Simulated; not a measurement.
The system is CuO.

```
Cu O
1.0
     2.83633    0.00000    0.00000
    -1.41816    2.45633    0.00000
     0.00000    0.00000    2.76811
Cu O
1 1
Direct
  0.00000 0.00000 0.00000
  0.66667 0.33333 0.50000
```

Measurements of this composition are mostly on another form, of space group No. 15.

* Program: an electronic-structure code
* Task: relaxation of cell and atoms
* Functional: PBE
* Potentials or basis: all-electron LAPW, scalar-relativistic
* Basis error allowed: 0.002 eV/atom
* k mesh: 9 × 9 × 8
* Occupations: fermi-dirac, width 0.05 eV
* Spin: no spin polarisation

At the start: volume 9.64 Å³/atom.

Q: How do energy, volume and symmetry change on relaxing?

A: Over 5 steps the energy falls by 9.5 meV/atom and the volume is 9.68 Å³/atom (+0.4 %); space group P-6m2 (No. 187, to 0.05 Å).

Step by step:
| step | energy change (eV) | largest force (eV/Å) | volume (Å³) |
| --- | --- | --- | --- |
| 1 | 0.0000 | 0.0000 | 19.29 |
| 2 | -0.0179 | 0.0000 | 19.38 |
| 3 | -0.0190 | 0.0000 | 19.37 |
| 4 | -0.0190 | 0.0000 | 19.37 |
| 5 | -0.0191 | 0.0000 | 19.37 |

Final structure:
```cif
data_structure
_symmetry_space_group_name_H-M 'P 1'
_symmetry_Int_Tables_number 1
_cell_length_a 2.8840
_cell_length_b 2.8840
_cell_length_c 2.6885
_cell_angle_alpha 90.000
_cell_angle_beta 90.000
_cell_angle_gamma 120.000
_cell_volume 19.37
loop_
_atom_site_label
_atom_site_type_symbol
_atom_site_fract_x
_atom_site_fract_y
_atom_site_fract_z
_atom_site_occupancy
Cu1 Cu 0.00000 0.00000 0.00000 1
O1 O 0.66667 0.33333 0.50000 1
```

Caveat: the k mesh is thin for a metal, which can move the energy by tens of meV per atom; the run has no spin polarisation.

Time and hardware: the PBE cell relaxation behind this (2 atoms in its input) took 41 s of wall time on one thread of Arm Neoverse V2, with a peak memory of 0.3 GiB. Launch command: `dft run input.yaml --threads 1 --pin off --max-ram 3072MiB --backend cpu --events-out ev --progress --plain --runs-dir out`. The host was shared, and the program was a development build.
